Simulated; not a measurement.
**GdCu (CsCl type): exchange couplings and spin waves**

How strongly are the moments of GdCu (CsCl type) coupled, and at what temperature would they order?

Program: an electronic-structure code. Level of theory: DFT PBE+U (U_eff = 6 eV on Gd 4f), scalar-relativistic, plane waves, PAW. These are calculated values, not measurements.

1 further run of the same task is left out (it didn't finish).

## Step 1: The starting structure

It takes space group Pm-3m (No. 221, cubic). The conventional cell has a = 3.502 Å, b = 3.502 Å, c = 3.502 Å, α = 90.00°, β = 90.00°, γ = 90.00°. Around Gd (site symmetry m-3m) lie 8 Cu at 3.03 Å. Around Cu (site symmetry m-3m) lie 8 Gd at 3.03 Å.

As a file:

```cif
data_structure
_symmetry_space_group_name_H-M 'Pm-3m'
_symmetry_Int_Tables_number 221
_cell_length_a 3.5020
_cell_length_b 3.5020
_cell_length_c 3.5020
_cell_angle_alpha 90.000
_cell_angle_beta 90.000
_cell_angle_gamma 90.000
_cell_volume 42.95
loop_
_atom_site_label
_atom_site_type_symbol
_atom_site_symmetry_multiplicity
_atom_site_Wyckoff_symbol
_atom_site_fract_x
_atom_site_fract_y
_atom_site_fract_z
_atom_site_occupancy
Gd1 Gd 1 a 0.00000 0.00000 0.00000 1
Cu1 Cu 1 b 0.50000 0.50000 0.50000 1
```

The cell is the measured one, not relaxed. An earlier run on this cell at PBE+U (U_eff = 6 eV on Gd 4f) gave 0.90 GPa at 21.474 Å³/atom (8×8×8 mesh), a metal on this mesh, moments in the atoms' spheres Gd 7.11 μB.

## Step 2: Exchange couplings, spin waves and anisotropy by the force theorem

input.yaml

```yaml
crystal:
  lattice:
    - [3.5020015762, 0.0, 0.0]
    - [0.0, 3.5020015762, 0.0]
    - [0.0, 0.0, 3.5020015762]
  atoms:
    - { symbol: Gd, position: [0.0, 0.0, 0.0], spin: 7.82 }
    - { symbol: Cu, position: [0.5, 0.5, 0.5] }
basis:
  ecutwfc: 420
  ecutrho_ratio: 4
kpoints:
  mp_grid: { grid: [8, 8, 8] }
  band_path:
    path:
      - [[0.0, 0.0, 0.0], [0.0, 0.5, 0.0], [0.5, 0.5, 0.0], [0.0, 0.0, 0.0], [0.5, 0.5, 0.5], [0.0, 0.5, 0.0]]
      - [[0.5, 0.5, 0.5], [0.5, 0.5, 0.0]]
    npoints: 6
hamiltonian:
  xc: pbe
  hubbard: { sites: [{ species: Gd, l: f, u_eff: 6.0 }] }
scf:
  occupations: { method: gaussian, width: 0.05 }
  lower_state_search: "off"
output:
  forces: true
  stress: true
  eigenvalues: true
  populations: true
  hubbard: { sites: [{ species: Gd, l: f }] }
  eigenstates:
    nscf_kmesh: { grid: [8, 8, 8] }
    top_band: c42
    exchange_couplings: { magnetic: [{ site: 0 }] }
    magnetocrystalline_anisotropy: {}
magnetization:
  spin_polarized: true
checkpoint:
  read: start.run
  write: ck
  compress: false
  write_wavefunctions: false
  write_every: 100000
```

The run starts from a saved state of the same cell, the folder start.run.

Started as:

```
dft run input.yaml --threads 4 --pin off --max-ram 9216MiB --backend cpu --events-out ev --progress --plain --runs-dir out
```

Log:

```text
Warning: checkpoint.read: spin seed differs: saved 54960c892702…, current 94bd9a4f8360…; the loaded state replaces the seed-built initial guess (but the starting_ns of a DFT+U solve that opens without the state's occupation matrices), so the run may converge into the producing seed's basin, or, where the symmetry group that follows from this deck's starting moments and starting_ns does not hold the saved magnetisation, lose that magnetisation at its first build. Where atoms have moved since the state was saved, this difference can also decide whether moments are moved with them. A self-consistent run of this deck without the state starts from its starting moments and, under a DFT+U term, its starting_ns
Warning: RAYON_NUM_THREADS=4 ignored (pool sized by the plan → 4); use --threads N
Gd: projections on atomic orbitals take those of the free atom [Kr 4d10] 4f7 5s2 5p6 5d1 6s2, of charge +0.00 (hamiltonian.pseudopotentials.projection_atoms); the dataset's partial waves leave at most 2.5e-4 of an orbital's norm unspanned inside its sphere
Cu: projections on atomic orbitals take those of the free atom [Ne] 3s2 3p6 3d10 4s1, of charge +0.00 (hamiltonian.pseudopotentials.projection_atoms); the dataset's partial waves leave at most 2.0e-6 of an orbital's norm unspanned inside its sphere
Engine: dft, x86_64-unknown-linux-gnu
Pseudopotentials: kind: paw
Pseudopotential: Gd, paw, valence charge 18, recommended cutoff 420 eV (normal), Gd.paw
Pseudopotential: Cu, paw, valence charge 19, recommended cutoff 420 eV (normal), Cu.paw
Functional definition: PBE
  parameter kappa = 0.804
  parameter beta = 0.06672455060314922
  exchange = pbe_x(kappa = kappa, mu = beta*pi^2/3)
  correlation = pbe_c(beta = beta)
Crystal: 2 atoms, lattice volume = 42.949 Å³
Basis set: ecut = 420 eV, 847 PW (Γ), exchange–correlation on 48×48×48 points (8 copies of the dense FFT grid, shifted against one another)
Bands: 27, of which v1, the nominal top of the filled ones, is band 19 counted from 1 (18 counted from 0)
Symmetry: 48 space group operations
Space group: Pm-3m (ITA 221), of the structure as read, at distance tolerance 3.5e-5 Å
Magnetic group: BNS 221.92 (UNI 1594), of the structure as read, at distance tolerance 3.5e-5 Å
k-points: 35 of 512
Non-local potential: Gd, projectors of the file, l = 0: 3, l = 1: 2, l = 2: 2, l = 3: 3
Non-local potential: Cu, projectors of the file, l = 0: 3, l = 1: 2, l = 2: 3, l = 3: 1
PAW form: soft (Blöchl's): semilocal exchange-correlation on the pseudo side does not see the compensation charge
PAW one-centre angular grid: Gd, 590 points (default); XC on 64 Gauss nodes
PAW one-centre angular grid: Cu, 590 points (default); XC on 64 Gauss nodes
Initial density: read from a saved state, or passed on in memory by an earlier SCF of this step, an earlier step, the calling program or the single point that the run made first
Stability of the state it starts from, as read at its close in the collinear treatment: not read negative (Ritz values of 1 − χ₀K, real part plus size of imaginary part, from 0.64 to 1.0, by its mixing steps under the symmetry group of the SCF that read it); its run was given moments
Starting moments: Σ|m| = 7.82 μB on 1 of 2 sites; this step starts from the density that it was given
Initial wavefunctions: pseudopotential atomic-orbital guess
Functional: x = pbe(κ = 0.804, μ = 0.2195149727645171), c = pbe(β = 0.06672455060314922)
iter 1 solved again at ethr=1.04e-8 eV; its pass at ethr=3.10e-3 eV (dr2=3.84e-6 eV) is discarded
SCF iter   1: F=—  HF=-15957.665993 eV  |F-HF|=—  |Δ(HF+E_count)|=         —  Δρ=3.35e-6 (↑1.96e-6 ↓3.35e-6)  dr2=2.66e-9  dr2_m=2.40e-9  M=7.242 μB ∫|m|=7.277 μB  β_m=0.30  ethr=1.04e-8  ⟨swp⟩=4.1  Hψ=13847  notcnv=0
preconditioner: auto → Kerker (q_TF=auto, 2.661 Å⁻¹)  [metal: Δε(μ)=0.032 eV  Ē_g=11.580 eV  σ=0.050 eV  W_gap=0.34  n_scr=18 (ndim 8)  ℏωp=29.4 eV  f_vac=0.000  D(μ)=1.14/eV (n_scr^D=6)]
spin=Collinear: Kerker preconditioning applied to the charge; magnetization (m = ρ↑ − ρ↓) channel mixes plain (no charge-response kernel on spin).
SCF iter   2: F=-15957.665993 eV  HF=-15957.665993 eV  |F-HF|=5.06e-10  |Δ(HF+E_count)|=   2.18e-9  Δρ=2.42e-6 (↑1.69e-6 ↓2.42e-6)  dr2=1.45e-9  dr2_m=1.43e-9  M=7.242 μB ∫|m|=7.277 μB  ethr=7.18e-12  ⟨swp⟩=6.4  Hψ=6817  notcnv=0
SCF 1 converged in 2 iterations: F = -15957.665993 eV  dr2 = 1.45e-9
NSCF: frozen V_eff on 38 k-points
NSCF: frozen V_eff on 35 k-points
Magnetocrystalline anisotropy: 0 of 35 k-points coupled
Magnetocrystalline anisotropy: 35 of 35 k-points coupled
WARN: output.eigenstates.magnetocrystalline_anisotropy: its error can be most of it. The directions' energies differ by 2.37e-6 eV, and taking the induced magnetisation to first order in the spin–orbit coupling leaves an estimated error of 1.65e-4 eV. Compare self-consistent runs with magnetization.spin_orbit
Exchange couplings: 0 of 2 parts done
Exchange couplings: 1 of 2 parts done
Exchange couplings: 0 of 3 parts done
Exchange couplings: 1 of 3 parts done
Exchange couplings: 2 of 3 parts done
SCF converged after 2 iterations
Magnetization: 7.2422 μB (22.1211 up, 14.8789 down)
Absolute magnetization: 7.2871 μB (∫|ρ↑−ρ↓|, with the PAW one-centre terms)
Spin contamination: 0.0114 ħ² per cell (⟨S²⟩ above its minimum at these occupations)
Per-site moments (μB) at R_I (Å): [(7.10803656659546, 1.2510392107464676), (-0.009778875725869256, 1.2510392107464676)]
Free energy (F): -15957.665993 eV
Harris-Foulkes:  -15957.665993 eV  (|F-HF|=5.06e-10)
Internal energy: -15957.664571 eV  (E = F + TS)
E sigma→0 (E₀):  -15957.665282 eV
Entropy (-TS):   -0.001422 eV (-0.711 meV/atom)
Fermi energy:    14.166806 eV
--- Per-component energies (eV) ---
  E_band       = -434.842409
  E_kinetic    = 704.739878
  E_local      = -6686.775292  (includes V_loc(G=0)·N_el)
  E_nonlocal   = 672.357310
  E_hartree    = 2907.782689
  E_xc         = -323.700136
  E_vxc        = -369.523084  (∫ρ·V_xc dr)
  E_hubbard    = 0.064822  (on-site DFT+U / exact-exchange correction)
  E_vhub       = -20.915749  (the Hubbard potential's part of the band-sum identity)
  E_paw        = -8108.640257  (= ΣΔE_a)
  E_vpaw       = -550.289512  (= ΣTr[D̂ρ^β])
  E_aug_tail   = 0.000307  (compensation charges beyond the density's cutoff)
  E_ewald      = -5123.493893
  E_smearing   = -0.001422  (= −TS)
  E_closure    = 0.000000  (closes the sum)
  Σ components = -15957.665993   (vs F -15957.665993, Δ=0.00e0)
--- Forces (eV/Å), atoms counted from 1 ---
  atom   1  Gd    -0.00000000     0.00000000    -0.00000000
  atom   2  Cu     0.00000000    -0.00000000     0.00000000
  max |Σ_I F_I| component: 6.31e-29 eV/Å
--- Stress (GPa, compression-positive) ---
        0.899724      -0.000000       0.000000
       -0.000000       0.899724      -0.000000
        0.000000       0.000000       0.899724
  P = ⅓ Tr σ = 0.8997 GPa (8.997 kbar)
--- Band table (eV; the first three rows and the last of 70) ---
  k-point 0 ↑: bands = ["-98.5433", "-55.9066", "-55.9066", "-55.9066", "-31.3108", "-8.4533", "-8.4533", "-8.4533", "5.9906", "5.9906", "5.9906", "6.0120", "6.0120", "6.0120", "6.0518", "7.6469", "10.5874", "10.5874", "11.3859", "11.3859", "11.3859", "14.2499", "14.2499", "18.7780", "18.7780", "18.7780", "20.3654"]
  k-point 1 ↑: bands = ["-98.5433", "-55.9067", "-55.9066", "-55.9066", "-31.3064", "-8.5308", "-8.4468", "-8.4468", "5.9834", "5.9944", "5.9944", "5.9980", "6.0173", "6.0173", "6.0480", "7.9149", "10.6556", "10.6785", "11.3829", "11.3829", "11.4024", "14.2246", "14.3018", "17.8378", "17.8378", "18.7758", "19.5697"]
  k-point 2 ↑: bands = ["-98.5434", "-55.9070", "-55.9065", "-55.9065", "-31.2958", "-8.7129", "-8.4312", "-8.4312", "5.9661", "5.9667", "5.9982", "5.9982", "6.0354", "6.0354", "6.0389", "8.6596", "10.8289", "10.8777", "11.3782", "11.3782", "11.4424", "14.0675", "14.1556", "16.6734", "16.6734", "18.7703", "18.8527"]
  k-point 34 ↓: bands = ["-98.5508", "-55.9157", "-55.9157", "-55.9157", "-28.0771", "-6.5656", "-6.5656", "-6.5656", "11.2265", "11.2265", "11.2265", "11.6761", "11.6761", "12.6445", "12.6445", "12.6445", "15.1314", "17.2387", "17.2387", "17.2387", "17.3726", "17.3726", "17.3726", "17.9878", "21.7377", "21.7377", "21.7377"]
Occupation matrices written to <dir>
--- Löwdin populations: 2 sites ---
  site symbol       q [e]    m [muB]
     0     Gd     18.2296     7.2784
     1     Cu     18.6222    -0.0288
  spilling = 0.004004 (of n_electrons = 37.000000)
--- Occupation matrices: 1 shell (run DFT+U table (all-electron-ortho-atomic); ε = 1.75e-5) ---
  Gd0 f_4F: site group Oh (m-3m)
  Gd0 f_4F up     Tr n = 6.9967  λ = 0.999 0.999 0.999 0.999 1.000 1.000 1.000  [3× z3 0.33 (T1u 1.00) T1u(1.00) | xyz 1.00 (A2u 1.00) A2u(1.00) | 3× z(x2-y2) 0.33 (T2u 1.00) T2u(1.00)]
  Gd0 f_4F dn     Tr n = 0.0184  λ = 0.002 0.002 0.002 0.002 0.004 0.004 0.004  [3× z3 0.33 (T1u 1.00) T1u(1.00) | xyz 1.00 (A2u 1.00) A2u(1.00) | 3× z(x2-y2) 0.33 (T2u 1.00) T2u(1.00)]
  Tr n, λ and their labels are of the run-group-symmetrised matrices; stabiliser: 48 of 96 elements of G0×{1,Θ} (closed), max defect 4.0e-15 at τ = 3.7e-6
```

Wall time 31 s (4 threads of Intel Xeon 6975P-C (Granite Rapids), shared host); peak memory 1.4 GiB.

In short: volume 21.474 Å³/atom, pressure 0.90 GPa, metallic, moments in the atoms' spheres Gd 7.11 μB.

The couplings, shell by shell. The energy is minus the sum of J e_i·e_j over ordered pairs of unit vectors, so each pair counts twice and positive J favours parallel moments:

| atom | partner | distance (Å) | neighbours | J (meV) |
| --- | --- | --- | --- | --- |
| Gd1 | Gd1 | 3.50 | 6 | -0.893 |
| Gd1 | Gd1 | 4.95 | 12 | -0.743 |
| Gd1 | Gd1 | 6.07 | 8 | 1.098 |
| Gd1 | Gd1 | 7.00 | 6 | 0.630 |
| Gd1 | Gd1 | 7.83 | 24 | -0.114 |
| Gd1 | Gd1 | 8.58 | 24 | -0.282 |
| Gd1 | Gd1 | 9.90 | 12 | 0.061 |
| Gd1 | Gd1 | 10.51 | 6 | -0.421 |
| Gd1 | Gd1 | 10.51 | 24 | 0.103 |
| Gd1 | Gd1 | 11.07 | 24 | -0.018 |
| Gd1 | Gd1 | 11.62 | 24 | 0.101 |
| Gd1 | Gd1 | 12.13 | 8 | 0.004 |
| Gd1 | Gd1 | 12.63 | 24 | -0.026 |
| Gd1 | Gd1 | 13.10 | 48 | -0.025 |

Spin-wave energies at the named points (meV):

| point | modes |
| --- | --- |
| Γ | 0.00 |
| X | -4.17 |
| M | -18.75 |
| Γ | 0.00 |
| R | 2.59 |
| X | -4.17 |
| R | 2.59 |
| M | -18.75 |

Anisotropy by the force theorem, counted from the first direction:

| direction | energy (meV/cell) | spread over meshes (meV/cell) |
| --- | --- | --- |
| (0.00, 0.00, 1.00) | 0.0000 | 0.000 |
| (0.71, 0.71, 0.00) | -0.0016 | 0.358 |
| (0.58, 0.58, 0.58) | -0.0024 | 0.251 |

## Step 3: Results

| quantity | value |
| --- | --- |
| strongest shell | Gd–Gd at 4.95 Å, J = -0.743 meV × 12 |
| highest spin wave on the path | 2.6 meV |
| mean-field ordering temperature | 197 K at q = (0.00, -0.50, -0.50) |
| anisotropy | not resolved |

**Reading.** The shell that weighs most is Gd–Gd at 4.95 Å and favours opposed moments. A spin-wave branch goes negative, so this collinear order is unstable against turning the moments. Mean-field theory leaves out fluctuations and tends to put the ordering too high. The program gives no random-phase temperature (state not lowest). The couplings belong to the order typed, which need not be the compound's real one. The anisotropy, 0.0024 meV per cell, is smaller than its spread over meshes, so no easy axis is named. Open d and f shells can converge to several self-consistent states; these numbers belong to the ones reached here. Spin–orbit coupling enters the anisotropy alone, not the self-consistent state or the couplings.
